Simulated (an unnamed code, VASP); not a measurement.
## ZnSe in VASP and in the unnamed code

```
Zn Se
1.0
     0.00000    2.49400    2.49400
     2.49400    0.00000    2.49400
     2.49400    2.49400    0.00000
Zn Se
1 1
Direct
  0.00000 0.00000 0.00000
  0.50000 0.50000 0.50000
```

Alike in both runs: task relaxation of cell and atoms; functional PBE; k mesh 14 × 14 × 14; occupations fermi-dirac, width 0.05 eV; no spin polarisation.

|  | VASP | unnamed code |
| --- | --- | --- |
| version | VASP 6.6.1 | unnamed code |
| potentials or method | VASP PAW PBE potentials, release 64 (Zn, Se) | PAW with the unnamed code's default frozen-core files, scalar-relativistic |
| plane-wave cutoff (eV) | 600 | 420 |
| valence electrons in the cell | 18 | 28 |

```tsv
	VASP	unnamed code	unnamed code less VASP
relaxed volume (Å³/atom)	19.38	19.32	-0.059
relaxed cell length with the largest relative difference (Å)	3.799	3.795	-0.0038
energy change over the relaxation (meV/atom)	-258	-250	+8.0
```

The two sets of potentials don't hold the same shells in valence.

Caveats: the volume moved by over 15 % (VASP).

Time and hardware:

- unnamed code: 16 s of wall time on 1 thread of an Arm Neoverse V2, started by `dft run input.yaml --threads 1 --pin off --max-ram 3584MiB --backend cpu --events-out ev --progress --plain --runs-dir out`.

Each time is that of a single run on a host shared with other jobs, which can slow it. The unnamed code's time covers its whole relaxation, of 6 steps. The unnamed code was a development build. These times show the scale of the cost.
